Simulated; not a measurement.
All numbers below come from DFT PBE, scalar-relativistic, plane waves, PAW. Settings: cutoff 420 eV, Γ-centred meshes spaced at most about 0.3 Å⁻¹, and about 0.25 Å⁻¹ or finer for metals (2π included), Gaussian smearing. No spin polarisation.

These are static total energies at zero pressure.

Two relaxed structures of CaGe2N3:

A.

```
Ca Ge N
1.0
     2.98388   -4.40421    0.00000
     2.98388    4.40421    0.00000
    -0.09592    0.00000    3.55736
Ca Ge N
1 2 3
Cartesian
  0.0000 0.0000 0.0000
  2.9839 1.2317 0.0000
  2.9839 -1.2317 0.0000
  2.9359 0.0000 1.7787
  1.4919 2.2021 0.0000
  1.4919 -2.2021 0.0000
```

B.

```
Ca Ge N
1.0
     6.00185    0.00000    0.00000
    -3.00092    5.19775    0.00000
     0.00000    0.00000    3.52508
Ca Ge N
1 2 3
Direct
  0.00000 0.00000 0.50000
  0.33333 0.66667 0.92457
  0.66667 0.33333 0.07543
  0.00000 0.50000 0.00000
  0.50000 0.00000 0.00000
  0.50000 0.50000 0.00000
```

**Question.** Which form is favoured at zero pressure, and by what margin per atom?

**Answer.** A is lower, by 215 meV/atom. A has space group C2/m (No. 12), 15.6 Å³/atom and no gap on its mesh; B has space group P-3m1 (No. 164), 18.3 Å³/atom and no gap. Counting N atoms around Ca and Ge (those within 1.25 times the shortest such distance or 1.15 times the sum of covalent radii, 1.27 where that leaves under three; a plus sign parts nearer from farther groups; the shortest distance is added where it exceeds 1.18 times the sum of covalent radii), A has Ca 4, Ge 2+2 and B has Ca 12 from 3.5 Å, Ge 3. A holds Ge–Ge pairs (shortest 2.46 Å); in B the shortest Ge–Ge distance is 3.51 Å. The denser one is the lower, and pressure would at first widen the difference. Even the lower one lies +0.31 eV/atom against the reference forms of the elements (uncorrected), so neither is stable at this level. In A, around Ca lie 4 N at 2.66 Å and 6 Ge at 3.17–3.23 Å; Ge has 2 N at 1.78 Å, 2 N at 2.16 Å, 1 Ge at 2.46 Å and 3 Ca at 3.17–3.23 Å; N on a site of symmetry 2/m is surrounded by 4 Ge at 2.16 Å; 1 more site not described. In B, around Ca lie 12 N at 3.48 Å, 2 Ca at 3.53 Å and 6 Ge at 3.77 Å; around Ge lie 3 N at 1.75 Å, 5 Ge at 3.51–3.53 Å, 3 N at 3.69 Å and 3 Ca at 3.77 Å; N has 2 Ge at 1.75 Å, 4 N at 3.00 Å and 4 Ca at 3.48 Å. Both come from invented guesses. The lowest form computed isn't among them: it has space group P-3m1 (No. 164), 11.5 Å³/atom and lies 0.30 eV/atom below the best shown.

In C2/m, P-3m1 an odd number of electrons in the primitive cell allows no gap without spin; a larger cell or a magnetic state could open one. A magnetic state wasn't ruled out in cells without spin, among them C2/m, P-3m1. Cells relaxed within their symmetry can be saddle points. Some structure types and database cells were kept out of the candidates from the start, so a known form may be missing.
